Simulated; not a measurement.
# armchair graphene nanoribbon (N = 8, H edges): bands by functional and under strain, part 3 of 4

Wanted: the relaxed geometry and the bands of the armchair graphene nanoribbon (N = 8, H edges).

DFT PBE, plane waves, PAW; relaxation of a wire's period (the session's first sound run).

So far, band gap (eV): step 3 (bands of the perfect wire, PBE) 0.256; step 4 (levels at the same atoms, level LDA, cutoff 420 eV, LDA PBE) 0.257; step 5 (another level of theory, level PBEsol, cutoff 420 eV, PBEsol PBE) 0.255; step 6 (levels at the same atoms, level r2SCAN, cutoff 500 eV, r2SCAN PBE) 0.271.

### 8. At a strained period, period over the relaxed period 1.06, k-mesh 1×1×14

This step: DFT PBE, plane waves, PAW; relaxation at a fixed period.

The period is set to 1.06 times the relaxed one and the atoms relax within it: strain changes bond lengths and angles, which shifts the bands against each other. Against the first PBE run of this kind, the mesh along the wire has 14 points against 19.

The cell differs from the one that the last finished run ended in (c 4.296 → 4.554 Å).

input.yaml reads:

```yaml
crystal:
  lattice:
    - [17.462, 0.0, 0.0]
    - [0.0, 7.0, 0.0]
    - [0.0, 0.0, 4.5537444927]
  atoms:
    - { symbol: C, position: [0.254433472, 0.5, 0.007218394] }
    - { symbol: C, position: [0.393956977, 0.5, 0.999879905] }
    - { symbol: C, position: [0.535233136, 0.5, 0.00061523] }
    - { symbol: C, position: [0.676546805, 0.5, 0.99938172] }
    - { symbol: C, position: [0.254433472, 0.5, 0.326114939] }
    - { symbol: C, position: [0.393956977, 0.5, 0.333453428] }
    - { symbol: C, position: [0.535233136, 0.5, 0.332718104] }
    - { symbol: C, position: [0.676546805, 0.5, 0.333951613] }
    - { symbol: H, position: [0.800420734, 0.5, 0.387504246] }
    - { symbol: H, position: [0.199555608, 0.5, 0.445829088] }
    - { symbol: C, position: [0.323429536, 0.5, 0.49938172] }
    - { symbol: C, position: [0.464743206, 0.5, 0.50061523] }
    - { symbol: C, position: [0.606019365, 0.5, 0.499879905] }
    - { symbol: C, position: [0.74554287, 0.5, 0.507218394] }
    - { symbol: C, position: [0.323429536, 0.5, 0.833951613] }
    - { symbol: C, position: [0.464743206, 0.5, 0.832718104] }
    - { symbol: C, position: [0.606019365, 0.5, 0.833453428] }
    - { symbol: C, position: [0.74554287, 0.5, 0.826114939] }
    - { symbol: H, position: [0.199555608, 0.5, 0.887504246] }
    - { symbol: H, position: [0.800420734, 0.5, 0.945829088] }
kpoints:
  mp_grid: { grid: [1, 1, 14] }
  band_path: { path: ["Γ", Z], npoints: 50 }
scf:
  occupations: { method: fermi_dirac, width: 0.05 }
hamiltonian:
  xc: pbe
relax:
  max_steps: 40
  f_tol: 0.02
output:
  stress: true
```

Launch:

```
> dft run input.yaml --threads 8 --pin off --max-ram 16384MiB --backend cpu --events-out ev --progress --plain --runs-dir out
```

Numbers of over 12 decimals in the logs are rounded to 6 here.

Output:

```text
Warning: output.stress: scf.convergence.dr2_threshold = 1e-7 eV (the SCF's general default) is looser than the 2e-9 eV advised for a printed stress (1e-10 eV for each atom of the cell: 20). What an SCF threshold leaves in a stress goes as its square root, and in the free energy as the threshold itself, and one threshold admits the most on a small cell: [figures from the program's tests cut] Every solve of this run an [...]
[...]
Crystal: 20 atoms, lattice volume = 556.622 Å³
Basis set: ecut = 420 eV, 10879 PW (Γ), exchange–correlation on 240×96×64 points (8 copies of the dense FFT grid, shifted against one another)
Bands: 54, of which v1, the nominal top of the filled ones, is band 34 counted from 1 (33 counted from 0)
Symmetry: 8 space group operations
[...]
k-points: 8 of 14
[...]
SCF iter   1: F=—  HF=-4076.796793 eV  |F-HF|=—  |Δ(HF+E_count)|=         —  Δρ=2.30e-3  dr2=1.03e-1  ethr=1.77e-3  ⟨swp⟩=8.4  Hψ=2360  notcnv=0  defer=68
[...]
SCF iter   6: F=-4076.776066 eV  HF=-4076.776067 eV  |F-HF|=9.03e-7  |Δ(HF+E_count)|=   7.82e-6  Δρ=2.28e-5  dr2=3.14e-6  ethr=1.47e-8  ⟨swp⟩=5.0  Hψ=1401  notcnv=0
SCF 1 converged in 6 iterations: F = -4076.776066 eV  dr2 = 3.14e-6
[...]
relax step   1: F+E_penalty+E_count = -4076.77606630 eV  Δ(F+E_penalty+E_count) = +0.000e0 eV  max|allowed force component| = 1.040e0 eV/Å  Δτ_max = 0.0000 Å  (6 SCF iters, dr2 threshold 1.00e-5 eV, accepted)
[...]
SCF iter   6: F=-4076.962894 eV  HF=-4076.962893 eV  |F-HF|=1.20e-6  |Δ(HF+E_count)|=   1.01e-6  Δρ=2.74e-5  dr2=2.84e-6  ethr=9.93e-8  ⟨swp⟩=4.0  Hψ=1201  notcnv=0
SCF 2 converged in 6 iterations: F = -4076.962894 eV  dr2 = 2.84e-6
[...]
relax step   2: F+E_penalty+E_count = -4076.96289435 eV  Δ(F+E_penalty+E_count) = -1.868e-1 eV  max|allowed force component| = 2.774e-1 eV/Å  Δτ_max = 0.0673 Å  (6 SCF iters, dr2 threshold 6.75e-5 eV, accepted)
SCF iter   1: F=—  HF=-4076.986124 eV  |F-HF|=—  |Δ(HF+E_count)|=         —  Δρ=2.25e-3  dr2=2.11e-2  ethr=2.69e-4  ⟨swp⟩=3.9  Hψ=978  notcnv=0  defer=95
[...]
SCF iter   6: F=-4076.981221 eV  HF=-4076.981221 eV  |F-HF|=9.24e-8  |Δ(HF+E_count)|=   6.89e-7  Δρ=9.29e-6  dr2=4.08e-7  ethr=7.07e-9  ⟨swp⟩=4.0  Hψ=1273  notcnv=0
SCF 3 converged in 6 iterations: F = -4076.981221 eV  dr2 = 4.08e-7
[...]
relax step   3: F+E_penalty+E_count = -4076.98122097 eV  Δ(F+E_penalty+E_count) = -1.833e-2 eV  max|allowed force component| = 9.110e-2 eV/Å  Δτ_max = 0.0263 Å  (6 SCF iters, dr2 threshold 4.81e-6 eV, accepted)
[...]
relax step   4: F+E_penalty+E_count = -4076.98173241 eV  Δ(F+E_penalty+E_count) = -5.114e-4 eV  max|allowed force component| = 1.658e-2 eV/Å  Δτ_max = 0.0024 Å  (5 SCF iters, dr2 threshold 5.91e-7 eV, accepted)
[...]
SCF iter   3: F=-4076.981732 eV  HF=-4076.981732 eV  |F-HF|=8.53e-10  |Δ(HF+E_count)|=   6.01e-9  Δρ=1.20e-6  dr2=5.81e-9  ethr=2.87e-11  ⟨swp⟩=3.0  Hψ=1209  notcnv=0
SCF 5 converged in 3 iterations: F = -4076.981732 eV  dr2 = 5.81e-9
relax step   5: F+E_penalty+E_count = -4076.98173245 eV  Δ(F+E_penalty+E_count) = -4.096e-8 eV  max|allowed force component| = 1.652e-2 eV/Å  Δτ_max = 0.0000 Å  (3 SCF iters, accepted)
[...]
the search or the solves at the SCF's close may have found levels that the self-consistency loop had missed (the run counts none). By its estimate they hold under 1e-12 electrons; where the run keeps them, the occupations were computed again with them
the band table was solved once a step of the walk had ended and its energy, with any forces and stress, was formed, with the checks that follow a solve (3200 applications of the Hamiltonian). They found nothing against the state; the energy, forces and stress were not computed again (output.eigenvalues in the input reference)
[...]
SCF converged after 3 iterations
Free energy (F): -4076.981732 eV
[...]
Internal energy: -4076.981260 eV  (E = F + TS)
E sigma→0 (E₀):  -4076.981496 eV
Entropy (-TS):   -0.000473 eV (-0.024 meV/atom)
Fermi energy:    -1.128729 eV
[...]
--- Forces (eV/Å), atoms counted from 1 ---
  atom   1  C      0.00492129     0.00000000     0.00716417
  atom   2  C     -0.00083273    -0.00000000    -0.00043840
  atom   3  C      0.00074949     0.00000000     0.01423620
  atom   4  C      0.01652291     0.00000000    -0.00746222
  atom   5  C      0.00492129     0.00000000    -0.00716417
  atom   6  C     -0.00083273    -0.00000000     0.00043840
  atom   7  C      0.00074949    -0.00000000    -0.01423620
  atom   8  C      0.01652291    -0.00000000     0.00746222
  atom   9  H     -0.01002531     0.00000000    -0.00526652
  atom  10  H      0.01002531     0.00000000     0.00526652
  atom  11  C     -0.01652291    -0.00000000    -0.00746222
  atom  12  C     -0.00074949     0.00000000     0.01423620
  atom  13  C      0.00083273    -0.00000000    -0.00043840
  atom  14  C     -0.00492129     0.00000000     0.00716417
  atom  15  C     -0.01652291     0.00000000     0.00746222
  atom  16  C     -0.00074949    -0.00000000    -0.01423620
  atom  17  C      0.00083273    -0.00000000     0.00043840
  atom  18  C     -0.00492129     0.00000000    -0.00716417
  atom  19  H      0.01002531     0.00000000    -0.00526652
  atom  20  H     -0.01002531     0.00000000     0.00526652
  max |Σ_I F_I| component: 1.73e-18 eV/Å
--- Stress (GPa, compression-positive) ---
       -0.022653       0.000000       0.000000
        0.000000       0.119496       0.000000
        0.000000       0.000000     -12.292869
  P = ⅓ Tr σ = -4.0653 GPa (-40.653 kbar)
--- Band table (eV; the first three rows and the last of 8) ---
  k-point 0: bands = [... 30 lower, -3.5764, -2.7291, -2.5692, -1.3907, -0.8668, 0.1563, 0.5321, 0.5336, ... 16 higher]
  k-point 1: bands = [... 30 lower, -3.7138, -2.8964, -2.5786, -1.7341, -0.5242, 0.3408, 0.5240, 0.7108, ... 16 higher]
  k-point 2: bands = [... 30 lower, -4.0623, -3.2935, -2.6229, -2.2441, -0.0156, 0.5033, 0.8067, 1.1815, ... 16 higher]
  k-point 7: bands = [... 30 lower, -4.6008, -4.6008, -3.3876, -3.3876, 0.9956, 0.9956, 2.5436, 2.5436, ... 16 higher]
--- Relaxed structure (5 steps of the walk, 5 accepted, 0 SCFs on fresh bases) ---
  F+E_penalty+E_count = -4076.98173245 eV   max|allowed force component| = 1.652e-2 eV/Å
  atoms:
    - { symbol: C, position: [0.257854, 0.5, 0.011960] }
    - { symbol: C, position: [0.394927, 0.5, 1.001025] }
    - { symbol: C, position: [0.534666, 0.5, -1.8872257493325393e-5] }
    - { symbol: C, position: [0.675212, 0.5, 0.998683] }
    - { symbol: C, position: [0.257854, 0.5, 0.321374] }
    - { symbol: C, position: [0.394927, 0.5, 0.332309] }
    - { symbol: C, position: [0.534666, 0.5, 0.333352] }
    - { symbol: C, position: [0.675212, 0.5, 0.334651] }
    - { symbol: H, position: [0.798242, 0.5, 0.406471] }
    - { symbol: H, position: [0.201734, 0.5, 0.426863] }
    - { symbol: C, position: [0.324765, 0.5, 0.498683] }
    - { symbol: C, position: [0.465311, 0.5, 0.499981] }
    - { symbol: C, position: [0.605049, 0.5, 0.501025] }
    - { symbol: C, position: [0.742123, 0.5, 0.511960] }
    - { symbol: C, position: [0.324765, 0.5, 0.834651] }
    - { symbol: C, position: [0.465311, 0.5, 0.833352] }
    - { symbol: C, position: [0.605049, 0.5, 0.832309] }
    - { symbol: C, position: [0.742123, 0.5, 0.821374] }
    - { symbol: H, position: [0.201734, 0.5, 0.906471] }
    - { symbol: H, position: [0.798242, 0.5, 0.926863] }
```

Wall time 13 s (8 threads of Arm Neoverse V2, shared host); peak memory 1.8 GiB.

The steps of the relaxation:

| step | energy less that of the first step (eV) | largest force component (eV/Å) |
| --- | --- | --- |
| 1 | 0.0000 | 1.0395 |
| 2 | -0.1868 | 0.2774 |
| 3 | -0.2052 | 0.0911 |
| 4 | -0.2057 | 0.0166 |
| 5 | -0.2057 | 0.0165 |

Forces are held to the 8 operations that the run works with; a distortion that breaks them can't arise in this run.

The atoms that moved most (Å):

| atom | dx | dy | dz | length |
| --- | --- | --- | --- | --- |
| H20 | -0.038 | 0.000 | -0.086 | 0.094 |
| H10 | 0.038 | 0.000 | -0.086 | 0.094 |
| H9 | -0.038 | 0.000 | 0.086 | 0.094 |
| H19 | 0.038 | 0.000 | 0.086 | 0.094 |
| C14 | -0.060 | 0.000 | 0.022 | 0.064 |
| C18 | -0.060 | 0.000 | -0.022 | 0.064 |
| C1 | 0.060 | 0.000 | 0.022 | 0.064 |
| C5 | 0.060 | 0.000 | -0.022 | 0.064 |

Final coordinates:

```xyz
20
Lattice="17.4620 0.0000 0.0000 0.0000 7.0000 0.0000 0.0000 0.0000 4.5537" Properties=species:S:1:pos:R:3
C     4.5026    3.5000    0.0545
C     6.8962    3.5000    4.5584
C     9.3363    3.5000   -0.0001
C    11.7905    3.5000    4.5477
C     4.5026    3.5000    1.4635
C     6.8962    3.5000    1.5132
C     9.3363    3.5000    1.5180
C    11.7905    3.5000    1.5239
H    13.9389    3.5000    1.8510
H     3.5227    3.5000    1.9438
C     5.6710    3.5000    2.2709
C     8.1253    3.5000    2.2768
C    10.5654    3.5000    2.2815
C    12.9589    3.5000    2.3313
C     5.6710    3.5000    3.8008
C     8.1253    3.5000    3.7949
C    10.5654    3.5000    3.7901
C    12.9589    3.5000    3.7403
H     3.5227    3.5000    4.1278
H    13.9389    3.5000    4.2207
```

Numbers from this step:

* energy at zero smearing: -4076.9815 eV
* band gap: 0.5239 eV

The electronic bands at the labelled points (eV, zero at the Fermi level):

```
  point  band 31  band 32  band 33  band 34  band 35  band 36  band 37  band 38
      Γ    -2.45    -1.60    -1.44    -0.26     0.26     1.28     1.66     1.66
halfway    -2.97    -2.91    -1.87    -1.64     1.64     1.88     2.86     3.19
      Z    -3.47    -3.47    -2.26    -2.26     2.12     2.12     3.67     3.67
```

The gap is 0.524 eV, against 0.256 eV under PBE at the relaxed period.

### 9. At a strained period, period over the relaxed period 0.94, k-mesh 1×1×15

The period is set to 0.94 times the relaxed one and the atoms relax within it: strain changes bond lengths and angles, which shifts the bands against each other. Against the first PBE run of this kind, the mesh along the wire has 15 points against 19.

The cell differs from the one that the last finished run ended in (c 4.554 → 4.038 Å).

input.yaml: that of step 8 with these lines changed.

```diff
@@ -4,3 +4,3 @@
     - [0.0, 7.0, 0.0]
-    - [0.0, 0.0, 4.5537444927]
+    - [0.0, 0.0, 4.0382262482]
   atoms:
@@ -27,3 +27,3 @@
 kpoints:
-  mp_grid: { grid: [1, 1, 14] }
+  mp_grid: { grid: [1, 1, 15] }
   band_path: { path: ["Γ", Z], npoints: 50 }
```

Output:

```text
[...]
Crystal: 20 atoms, lattice volume = 493.609 Å³
Basis set: ecut = 420 eV, 9661 PW (Γ), exchange–correlation on 240×96×54 points (8 copies of the dense FFT grid, shifted against one another)
Bands: 54, of which v1, the nominal top of the filled ones, is band 34 counted from 1 (33 counted from 0)
Symmetry: 8 space group operations
[...]
- { symbol: H, position: [0.803549, 0.5, 0.370908] }
    - { symbol: H, position: [0.196427, 0.5, 0.462426] }
[...]
- { symbol: C, position: [0.321318, 0.5, 0.836676] }
    - { symbol: C, position: [0.464181, 0.5, 0.835254] }
    - { symbol: C, position: [0.607381, 0.5, 0.836313] }
    - { symbol: C, position: [0.749548, 0.5, 0.831912] }
    - { symbol: H, position: [0.196427, 0.5, 0.870908] }
    - { symbol: H, position: [0.803549, 0.5, 0.962426] }
[key lines of the parts left out:]
SCF converged after 5 iterations
Free energy (F): -4076.629380 eV
Fermi energy:    -0.408890 eV
P = ⅓ Tr σ = 5.8225 GPa (58.225 kbar)
```

It took 12 s on 8 threads; peak memory 1.6 GiB; 89 s of CPU time.

Step by step:

| step | energy less that of the first step (eV) | largest force component (eV/Å) |
| --- | --- | --- |
| 1 | 0.0000 | 2.8901 |
| 2 | -0.3143 | 0.7336 |
| 3 | -0.3549 | 0.1411 |
| 4 | -0.3556 | 0.0520 |
| 5 | -0.3558 | 0.0023 |

The run keeps the 8 symmetry operations that it works with, so distortions that break them were not tested.

The atoms that moved most (Å):

```
atom      dx     dy      dz  length
 H19  -0.055  0.000  -0.067   0.086
 H10  -0.055  0.000   0.067   0.086
  H9   0.055  0.000  -0.067   0.086
 H20   0.055  0.000   0.067   0.086
  C5  -0.070  0.000   0.023   0.074
  C1  -0.070  0.000  -0.023   0.074
 C18   0.070  0.000   0.023   0.074
 C14   0.070  0.000  -0.023   0.074
```

Final coordinates:

```xyz
20
Lattice="17.4620 0.0000 0.0000 0.0000 7.0000 0.0000 0.0000 0.0000 4.0382" Properties=species:S:1:pos:R:3
C     4.3730    3.5000    0.0057
C     6.8555    3.5000    4.0262
C     9.3561    3.5000   -0.0078
C    11.8507    3.5000    4.0247
C     4.3730    3.5000    1.3403
C     6.8555    3.5000    1.3581
C     9.3561    3.5000    1.3538
C    11.8507    3.5000    1.3596
H    14.0316    3.5000    1.4978
H     3.4300    3.5000    1.8674
C     5.6108    3.5000    2.0056
C     8.1055    3.5000    2.0114
C    10.6061    3.5000    2.0071
C    13.0886    3.5000    2.0249
C     5.6108    3.5000    3.3787
C     8.1055    3.5000    3.3729
C    10.6061    3.5000    3.3772
C    13.0886    3.5000    3.3594
H     3.4300    3.5000    3.5169
H    14.0316    3.5000    3.8865
```

This step gave:

| Item | Value |
| --- | --- |
| band gap | 0.9687 eV |

The gap is 0.969 eV, against 0.256 eV under PBE at the relaxed period.

(Continued in part 4 of 4.)

[Logs are printed without paths, hosts, clocks, repeated set-up lines and the standing remarks that a program may print on its own settings, such as how far it seeks lower states.]

[Hosts, paths, dates, database ids (printed as entryN), source tags and the programs' standing remarks are cut or masked in the printed files.]
